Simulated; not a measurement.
# SnS₄: competing structures

Method: DFT PBE, scalar-relativistic, plane waves, PAW. Settings: cutoff 420 eV, Γ-centred meshes spaced at most about 0.3 Å⁻¹, and about 0.25 Å⁻¹ or finer for metals (2π included), Gaussian smearing. No spin polarisation.

Energies over the elements count from the elements' standard structures at the same level, with no fitted energy shifts. The references include grey tin.

Temperature and zero-point effects are left out. The comparison covers the computed candidates alone. For metals, differences of a few meV/atom aren't resolved. No dispersion correction is applied, so the spacing and binding between layers, chains or molecules are poorly described (R-3m, P-43m, F-43m), and this can change margins and order among such cells. The reference form of S is held partly by dispersion forces, which this level lacks.

Invented guesses were relaxed alike, and ends that match in structure were merged. ΔE counts from the first row. Coordination counts S atoms around Sn (those within 1.25 times the shortest such distance or 1.15 times the sum of covalent radii, 1.27 where that leaves under three; a plus sign parts nearer from farther groups; the shortest distance is added where it exceeds 1.18 times the sum of covalent radii). The ends were matched against large subsets of the Crystallography Open Database and the Materials Project, so a missing match doesn't prove that a structure is unreported.

```csv
#,reached from,type and space group,atoms,Å³/atom,coordination,ΔE (meV/atom),gap on mesh (eV),in databases
1,HgAu4 type (R-3m),R-3m (No. 166),5,26.7,Sn 6,0,0.00,no match
2,random cell,P4/mmm (No. 123),5,22.7,Sn 6 from 2.9 Å,522,0.00,no match
3,GeF4 type (I-43m),I-43m (No. 217),5,24.5,Sn 4+4,598,0.00,no match
4,random cell,P6/mmm (No. 191),5,26.0,Sn 8,616,0.00,no match
5,SnI4 type (P-43m),P-43m (No. 215),5,22.5,Sn 4,624,0.00,no match
6,Hg4Pt type (Im-3m),Im-3m (No. 229),5,23.2,Sn 8,663,0.00,no match
7,SO4 type (F-43m),F-43m (No. 216),5,43.4,Sn 4,680,0.00,no match
```

The lowest: Space group R-3m (No. 166), trigonal, a = 3.787 Å, c = 32.214 Å. Sn has 6 S at 2.62 Å; around S on its first site lie 3 Sn at 2.62 Å; around S on its second site lie 3 S at 2.28 Å. Its energy over the elements is +0.04 eV/atom. The separate elements lie lower, so it is unstable against them. An observed structure of this formula, if there is one, may be missing.

Space group R-3m:H (No. 166). a = 3.787 Å, b = 3.787 Å, c = 32.214 Å, α = 90.00°, β = 90.00°, γ = 120.00°
```tsv
atom	site	symmetry	x	y	z
Sn	3a	-3m	0.0000	0.0000	0.0000
S	6c	3m	0.6667	0.3333	0.9549
S	6c	3m	0.3333	0.6667	0.8435
```

The second: Space group P4/mmm (No. 123), tetragonal, a = 4.427 Å, c = 5.789 Å. Sn has 2 S at 2.89 Å, 4 S at 3.13 Å and 8 S at 3.64 Å; S on a site of symmetry mmm has 2 S at 2.21 Å, 4 S at 3.13 Å, 4 S at 3.64 Å and 4 Sn at 3.64 Å; S on a site of symmetry 4/mmm is surrounded by 4 S at 2.21 Å and 2 Sn at 2.89 Å; S on a second site of symmetry 4/mmm has 4 Sn at 3.13 Å and 8 S at 3.64 Å. Counting S atoms around Sn, the first has Sn 6 and the second has Sn 6 from 2.9 Å. The first and the second both hold S–S nets. Cells relaxed within their symmetry can be saddle points.

```xyz
5
Lattice="4.4269 0.0000 0.0000 0.0000 4.4269 0.0000 0.0000 0.0000 5.7887" Properties=species:S:1:pos:R:3 pbc="T T T"
Sn    2.2135    2.2135    2.8943
S     0.0000    2.2135    0.0000
S     2.2135    0.0000    0.0000
S     2.2135    2.2135    0.0000
S     0.0000    0.0000    2.8943
```

Some structure types and database cells were kept out of the candidates from the start, so a known form may be missing.
